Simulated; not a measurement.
Na3P, BiF3 type, relaxed with r2SCAN, was run under altered settings. All numbers are computed, without spin polarisation but where a row says otherwise.

```yaml
crystal:
  lattice:
    - [0.00000, 3.45812, 3.45812]
    - [3.45812, 0.00000, 3.45812]
    - [3.45812, 3.45812, 0.00000]
  atoms:
    - { symbol: Na, position: [0.25000, 0.25000, 0.25000] }
    - { symbol: Na, position: [0.75000, 0.75000, 0.75000] }
    - { symbol: Na, position: [0.50000, 0.50000, 0.50000] }
    - { symbol: P, position: [0.00000, 0.00000, 0.00000] }
```

The base run's other keys:
```yaml
kpoints:
  mp_grid: { grid: [4, 4, 4] }
hamiltonian:
  xc: hse06
scf:
  occupations: { method: fixed }
  n_extra_bands: 5
```

It takes 14 iterations with 1639 plane waves at 420 eV and 8 k points, and leaves a mean stress of +0.12 GPa. The gap over this mesh is 1.368 eV.

Outcomes, with energy and stress as changes against the base:

| setting | outcome | ΔF (meV/atom) | Δ mean stress (GPa) | gap on the mesh (eV) | iterations |
| --- | --- | --- | --- | --- | --- |
| PBE hybrid, exx coeff 0.1, omega 0.3 1/Å | converged | – | +0.5 | 0.885 | 12 |
| PBE hybrid, exx coeff 0.3, omega 0.3 1/Å | converged | – | 0.0 | 1.327 | 14 |
| scf.mixing.ndim: 1 | converged | 0.0 | 0.0 | 1.368 | 15 |
| basis.ecutrho_ratio: 2 | converged, warned | -0.4 | +0.1 | 1.366 | 14 |

A dash marks a value that wasn't obtained or can't be compared. Stress is positive in compression.

- PBE hybrid, exx coeff 0.1, omega 0.3 1/Å. That is 10 % exact exchange, screened with ω = 0.3 1/Å, against HSE06's 25 % screened at 0.208 1/Å. The mean stress moves by +0.5 GPa and the gap on the mesh by -0.482 eV (to 0.885). Totals of different functionals aren't comparable.
- PBE hybrid, exx coeff 0.3, omega 0.3 1/Å. That is 30 % exact exchange, screened with ω = 0.3 1/Å, against HSE06's 25 % screened at 0.208 1/Å. The mean stress moves by 0.0 GPa and the gap on the mesh by -0.040 eV (to 1.327). Totals of different functionals aren't comparable.
- basis.ecutrho_ratio: 2. Energy, stress and gap stay within 1 meV an atom, 0.1 GPa and 0.005 eV of the base. The result hardly depends on this setting here. Warned: cutoff below recommended.

Within 1 meV an atom, 0.1 GPa and 0.005 eV of the base stay: scf.mixing.ndim: 1; basis.ecutrho_ratio: 2.

The stress of a hybrid is loosely converged in these runs.

The meshes of the hybrids are coarse, so their gaps aren't converged to the digits shown.

Timing: 5 timed runs behind this (inputs of 4 atoms) needed 4.8 to 6 s of wall time each (median 5 s), on 4 threads (processor not recorded). Of these: HSE06 single point, 5 s. Launch command: `dft run input.yaml --threads 4 --pin off --max-ram 3686MiB --backend cpu --events-out ev --progress --plain --runs-dir out`. The program was a development build.
